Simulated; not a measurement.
Computed with DFT PBE, scalar-relativistic, plane waves, PAW. Settings: cutoff 420 eV, Γ-centred meshes spaced at most about 0.3 Å⁻¹, and about 0.25 Å⁻¹ or finer for metals (2π included), Gaussian smearing. Spin is collinear.

Each guess is relaxed in cell and atoms at zero pressure, on a coarse mesh first where it starts far from rest and then on a converged one. The steps can't lower the symmetry of the start, but it can rise. Energies are static (0 K, no zero-point motion).

Two unrelaxed guesses for NbVS3:

A. (collinear spin from parallel moments)

```yaml
crystal:
  lattice:
    - [4.32704, 0.00000, 0.00000]
    - [0.00000, 4.46663, 0.00000]
    - [0.00000, 0.00000, 4.70224]
  atoms:
    - { symbol: Nb, position: [0.00000, 0.00000, 0.00000] }
    - { symbol: V, position: [0.50000, 0.50000, 0.50000] }
    - { symbol: S, position: [0.00000, 0.50000, 0.50000] }
    - { symbol: S, position: [0.50000, 0.50000, 0.00000] }
    - { symbol: S, position: [0.50000, 0.00000, 0.50000] }
```

B. (collinear spin from parallel moments)

```yaml
crystal:
  lattice:
    - [4.56670, 0.00000, 0.00000]
    - [0.00000, 4.56670, 0.00000]
    - [0.00000, 0.00000, 4.56730]
  atoms:
    - { symbol: Nb, position: [0.00000, 0.00000, 0.48667] }
    - { symbol: V, position: [0.50000, 0.50000, 0.99206] }
    - { symbol: S, position: [0.50000, 0.00000, 0.48630] }
    - { symbol: S, position: [0.00000, 0.00000, 0.98662] }
    - { symbol: S, position: [0.00000, 0.50000, 0.48630] }
```

**Question.** Which guess leads to the lower structure, and by how much?

**Answer.** B ends lower, by 0.61 eV/atom. A: Pmmm at 18.2 Å³/atom → Pm-3m (cubic perovskite type) at 18.7 Å³/atom; B: P4mm at 19.0 Å³/atom → P4mm at 27.5 Å³/atom. Counting S atoms around Nb and V (those within 1.25 times the shortest such distance or 1.15 times the sum of covalent radii, 1.27 where that leaves under three; a plus sign parts nearer from farther groups; the shortest distance is added where it exceeds 1.18 times the sum of covalent radii), the end of A has Nb 12 from 3.2 Å, V 6 and the end of B has Nb 1+4, V 4. End of A. Conventional cell: a = 4.540 Å. Nb has 12 S at 3.21 Å; V is surrounded by 6 S at 2.27 Å; S has 2 V at 2.27 Å, 4 Nb at 3.21 Å and 8 S at 3.21 Å. End of B. Conventional cell: a = 4.649 Å, c = 6.371 Å. Nb is surrounded by 1 S at 2.15 Å, 4 S at 2.51 Å and 4 V at 3.33 Å; around V lie 4 S at 2.36 Å and 4 Nb at 3.33 Å; S on a site of symmetry 2mm has 2 V at 2.36 Å and 2 Nb at 2.51 Å; 1 more site not described.

Ends held by symmetry can be saddle points. No dispersion correction is applied, so the spacing and binding between layers, chains or molecules are poorly described (P4mm), and this can change margins and order among such cells. No Hubbard U is applied to the 3d shell of V. The magnetic state reached may not be the lowest. Some structure types and database cells were kept out of the candidates from the start, so a known form may be missing.
